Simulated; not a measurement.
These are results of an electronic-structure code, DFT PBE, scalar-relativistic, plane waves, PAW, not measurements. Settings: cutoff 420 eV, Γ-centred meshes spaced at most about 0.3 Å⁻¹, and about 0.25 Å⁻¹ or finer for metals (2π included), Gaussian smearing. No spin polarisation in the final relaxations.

Temperature and zero-point effects are left out.

Compare these two cells of Ga2AsN, each relaxed at this level.

A.

Space group P3m1 (No. 156). a = 3.625 Å, b = 3.625 Å, c = 6.096 Å, α = 90.00°, β = 90.00°, γ = 120.00°
```json
{"atom": "Ga", "site": "1b", "symmetry": "3m.", "x": "0.3333", "y": "0.6667", "z": "0.9578"}
{"atom": "Ga", "site": "1c", "symmetry": "3m.", "x": "0.6667", "y": "0.3333", "z": "0.5497"}
{"atom": "As", "site": "1b", "symmetry": "3m.", "x": "0.3333", "y": "0.6667", "z": "0.3675"}
{"atom": "N", "site": "1c", "symmetry": "3m.", "x": "0.6667", "y": "0.3333", "z": "0.8730"}
```

B.

Space group R3m:H (No. 160). a = 3.631 Å, b = 3.631 Å, c = 18.264 Å, α = 90.00°, β = 90.00°, γ = 120.00°
| atom | site | symmetry | x | y | z |
| --- | --- | --- | --- | --- | --- |
| Ga | 3a | 3m | 0.0000 | 0.0000 | 0.0134 |
| Ga | 3a | 3m | 0.3333 | 0.6667 | 0.1502 |
| As | 3a | 3m | 0.6667 | 0.3333 | 0.2105 |
| N | 3a | 3m | 0.3333 | 0.6667 | 0.0425 |

Question: Which is lower in energy, and by how much?

Answer: They are level within the accuracy (1 meV/atom apart, with B the lower in these runs). A has As and N ordered on wurtzite sites, space group P3m1 (No. 156), 17.3 Å³/atom and no gap on its mesh; B has As and N ordered on zinc blende sites, space group R3m (No. 160), 17.4 Å³/atom and no gap. In A, Ga on its first site is surrounded by 3 N at 2.16 Å and 1 As at 2.50 Å; around As lie 4 Ga at 2.37–2.50 Å; N has 1 Ga at 1.97 Å and 3 Ga at 2.16 Å; 1 more site not described. In B, Ga on its first site is surrounded by 3 N at 2.16 Å and 1 As at 2.49 Å; around As lie 4 Ga at 2.37–2.49 Å; N is surrounded by 1 Ga at 1.97 Å and 3 Ga at 2.16 Å; 1 more site not described. Both come from invented guesses. A third cell relaxed alike, in P-4m2, lies 34 meV/atom below the lower of the two.

For metals, differences of a few meV/atom aren't resolved. The zero gap of P3m1, R3m may come from the functional, which often closes small gaps. Cells relaxed within their symmetry can be saddle points.

Cost: 3 of the runs behind this (PBE cell relaxation; inputs of 4 atoms) took 66 to 96 s of wall time each, on one thread of Intel Xeon Platinum 8488C (Sapphire Rapids). Launch command: `dft run input.yaml --threads 1 --pin off --max-ram 2560MiB --backend cpu --events-out ev --progress --plain --runs-dir out`. The hosts were shared, so the times are rough. The program was a development build.
